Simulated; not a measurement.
Computed with an electronic-structure code, DFT PBE, scalar-relativistic, plane waves, PAW. Settings: cutoff 420 eV, Γ-centred meshes spaced at most about 0.3 Å⁻¹, and about 0.25 Å⁻¹ or finer for metals (2π included), Gaussian smearing. Spin is collinear in cells that carry moments; the others ran without spin or lost their moments.

These are static total energies at zero pressure.

Compare these two cells of VMo2S6, each relaxed at this level.

A. (no moments)

```cif
data_structure
_symmetry_space_group_name_H-M 'P-62m'
_symmetry_Int_Tables_number 189
_cell_length_a 5.5323
_cell_length_b 5.5323
_cell_length_c 7.3013
_cell_angle_alpha 90.000
_cell_angle_beta 90.000
_cell_angle_gamma 120.000
_cell_volume 193.53
loop_
_atom_site_label
_atom_site_type_symbol
_atom_site_symmetry_multiplicity
_atom_site_Wyckoff_symbol
_atom_site_fract_x
_atom_site_fract_y
_atom_site_fract_z
_atom_site_occupancy
V1 V 1 a 0.00000 0.00000 0.00000 1
Mo1 Mo 2 c 0.66667 0.33333 0.00000 1
S1 S 6 i 0.00000 0.32653 0.20861 1
```

B. (parallel moments up to 0.2 μB)

```cif
data_structure
_symmetry_space_group_name_H-M 'P-3m1'
_symmetry_Int_Tables_number 164
_cell_length_a 3.1874
_cell_length_b 3.1874
_cell_length_c 22.2339
_cell_angle_alpha 90.000
_cell_angle_beta 90.000
_cell_angle_gamma 120.000
_cell_volume 195.62
loop_
_atom_site_label
_atom_site_type_symbol
_atom_site_symmetry_multiplicity
_atom_site_Wyckoff_symbol
_atom_site_fract_x
_atom_site_fract_y
_atom_site_fract_z
_atom_site_occupancy
V1 V 1 b 0.00000 0.00000 0.50000 1
Mo1 Mo 2 d 0.33333 0.66667 0.83236 1
S1 S 2 d 0.66667 0.33333 0.76097 1
S2 S 2 c 0.00000 0.00000 0.09625 1
S3 S 2 d 0.33333 0.66667 0.43405 1
```

Task: Which is lower in energy, and by how much?

Result: A is lower, by 170 meV/atom. A has space group P-62m (No. 189), 21.5 Å³/atom and no gap on its mesh; B has space group P-3m1 (No. 164), 21.7 Å³/atom and no gap. Counting S atoms around Mo and V (those within 1.25 times the shortest such distance or 1.15 times the sum of covalent radii), A and B both have V 6, Mo 6. Their magnetic states differ too. Both come from invented guesses.

No dispersion correction is applied, so the spacing and binding between layers, chains or molecules are poorly described (P-62m, P-3m1), and this can change margins and order among such cells. In P-62m an odd number of electrons in the primitive cell allows no gap without spin; a larger cell or a magnetic state could open one. No Hubbard U is applied to the 3d shell of V. The magnetic state reached may not be the lowest. Cells relaxed within their symmetry can be saddle points. Some structure types and database cells were kept out of the candidates from the start, so a known form may be missing.

The equal coordination numbers hide the main difference: in A both metals sit in trigonal prisms, whereas in B both sit in octahedra. The preference for A by 170 meV/atom probably comes mostly from molybdenum. In a prismatic field the two d electrons of Mo(IV) fill a low-lying band of largely dz² character, while in an octahedral field they only partly fill the t2g manifold. V(IV), with one d electron, has a much weaker preference. In A it leaves the dz²-derived states one electron short of filling, which fits the absence of a gap even though prismatic MoS2 is itself a semiconductor.

The cells also differ in cation arrangement, since A mixes V and Mo within each layer and B separates them into different layers. The margin is therefore no measure of a mixing energy, and it doesn't rule out separate VS2 and prismatic MoS2 layers. Octahedral MoS2 layers are also known to distort by forming Mo–Mo bonds, which B's small in-plane cell forbids, so a larger cell would probably narrow the difference.
